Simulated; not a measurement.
# Li2ZnCl4: Core-electron binding energies

Cell: a structure deposited in the COD whose atoms were relaxed with PBE, the cell held; a hole's nearest image is 7.3 Å away.

Space group Fd-3m:1 (No. 227); a = 10.3458 Å.

| site | Wyckoff | site symmetry | x | y | z |
| --- | --- | --- | --- | --- | --- |
| Li1 | 16d | .-3m | 0.1250 | 0.1250 | 0.6250 |
| Zn5 | 8a | -43m | 0.7500 | 0.7500 | 0.2500 |
| Cl7 | 32e | .3m | 0.8785 | 0.8785 | 0.3785 |

One atom of each set is listed; the run and its k-mesh use a cell of 14 atoms with edges of 7.32, 7.32, 7.32 Å.

Computed with an electronic-structure code: DFT, PBE, plane waves and PAW, scalar-relativistic, 420 eV cutoff, Γ-centred 3×3×3 k-points, fixed occupations.

Each value is a total-energy difference between the cell with one core hole and the ground state (ΔSCF), counted from the top of the valence band. The valence electrons get no spin in the cell with the hole, so they can't polarise against the unpaired core electron; that puts absolute values high, by some tenths of an eV and in some cases by about 1 eV. The periodic images are corrected with the calculated ε∞ = 3.13.

Problem. Give the Zn 2p, Cl 2p lines of each distinct site.

Solution. 

```json
{"line": "Zn 2p", "atom": "5", "first shell": "4 Cl at 2.30 Å", "E_B (eV)": "1024.8", "j = l + ½ / j = l − ½ (eV)": "1017.0 / 1040.3"}
{"line": "Cl 2p", "atom": "7", "first shell": "1 Zn at 2.30 Å, 3 Li at 2.55 Å", "E_B (eV)": "197.2", "j = l + ½ / j = l − ½ (eV)": "196.6 / 198.2"}
```

For p, d and f shells E_B is the weighted mean of the two lines, whose splitting comes from the free atom's Dirac orbitals.

The program doubts some values: the cell is too small to check the potential alignment. Absolute PBE values can be off by an eV or more. Multiplets, satellites and widths aren't calculated.

Run time: the run behind this (14 atoms in its input) took 30 s of wall time on one thread of Arm Neoverse V1. Launch command: `dft run input.yaml --threads 1 --pin off --max-ram 2560MiB --backend cpu --events-out ev --progress --plain --runs-dir out`. The host was shared, so the time is rough. The program was a development build.
